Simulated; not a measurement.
The numbers come from plane-wave PAW DFT: LDA, no spin polarisation, 420 eV, 5×5×3 Γ-centred k points, gaussian occupations (width 0.2757 eV). Nothing was relaxed.

Computed maps in the lattice plane spanned by a (left to right, 6.19 Å, 19 points from zero) and b (bottom to top, 6.71 Å, 20 points from zero), 63° apart, at height 0.422 along c. The fields are smooth PAW ones with compensation charges, not the true ones near nuclei.

Valence density. Digits on a logarithmic scale: 0 up to 0.03 e/Å³, each further digit a factor of 1.6, 9 from 1.3 e/Å³ up:
```
5333445543100245666
7654566764210246898
9866567776421247999
8987655776421136993
7987751466421025797
9987764355421013689
8876666665431001357
6665455666531000134
3443334566542100002
0111124567764200000
0000013578876420000
0000002578997641000
0000001468998753100
1100000246898753211
2210000024677754211
2221000002456553211
1121000000133433211
0111100000011222110
1111111100000122221
2212233321000134443
```

ELF. Ten even steps from '0' (0.01) to '9' (0.98):
```
5312368997100257887
8643479999500268898
8866448999810158887
4787524899830047873
3787736467630026885
8887743424420004788
9886554555310001589
8875235776410000157
5653112566431000003
0121001467654100000
0000002677776410000
0000003688888630000
1100002688888751001
2310000478888752001
3431000146777752001
2332000003455532000
1221000000122211000
0000000000000000000
0000001100000000000
1000135651000024553
```

**Question.** The cell is SiHCl2. Which atoms lie within 0.2 Å of this plane, and where (fractions of a and b)?

**Answer.** Si at (0.33, 0.74), Cl at (0.96, 0.78). The whole cell:
```yaml
crystal:
  lattice:
    - [6.18725, 0.00000, 0.00000]
    - [3.09363, -5.95137, 0.00000]
    - [0.60589, 0.00000, -9.85534]
  atoms:
    - { symbol: Si, position: [0.32971, 0.73732, 0.42199] }
    - { symbol: Si, position: [0.93297, 0.73732, 0.07801] }
    - { symbol: Si, position: [0.67029, 0.26268, 0.57801] }
    - { symbol: Si, position: [0.06703, 0.26268, 0.92199] }
    - { symbol: Cl, position: [0.96452, 0.77844, 0.41871] }
    - { symbol: Cl, position: [0.25704, 0.77844, 0.08129] }
    - { symbol: Cl, position: [0.03548, 0.22156, 0.58129] }
    - { symbol: Cl, position: [0.74296, 0.22156, 0.91871] }
    - { symbol: Cl, position: [0.43754, 0.63738, 0.64300] }
    - { symbol: Cl, position: [0.92508, 0.63738, 0.85700] }
    - { symbol: Cl, position: [0.56246, 0.36262, 0.35700] }
    - { symbol: Cl, position: [0.07492, 0.36262, 0.14300] }
    - { symbol: H, position: [0.41800, 0.88000, 0.36700] }
    - { symbol: H, position: [0.70200, 0.88000, 0.13300] }
    - { symbol: H, position: [0.58200, 0.12000, 0.63300] }
    - { symbol: H, position: [0.29800, 0.12000, 0.86700] }
```

Origin: a known structure type with other elements, at an estimated volume, so it need not be a known compound. Caveats: many states at the Fermi level without spin polarisation, so a magnetic state may lie lower; atoms or cell far from equilibrium; wide smearing.

Cost: the run behind this (16 atoms in its input) took 2.5 min on one thread of Arm Neoverse V2, with a peak memory of 0.65 GiB. The command was `dft run input.yaml --threads 1 --pin off --max-ram 2560MiB --backend cpu --events-out ev --progress --plain --runs-dir out`. The host was shared with other jobs. The program was a development build.
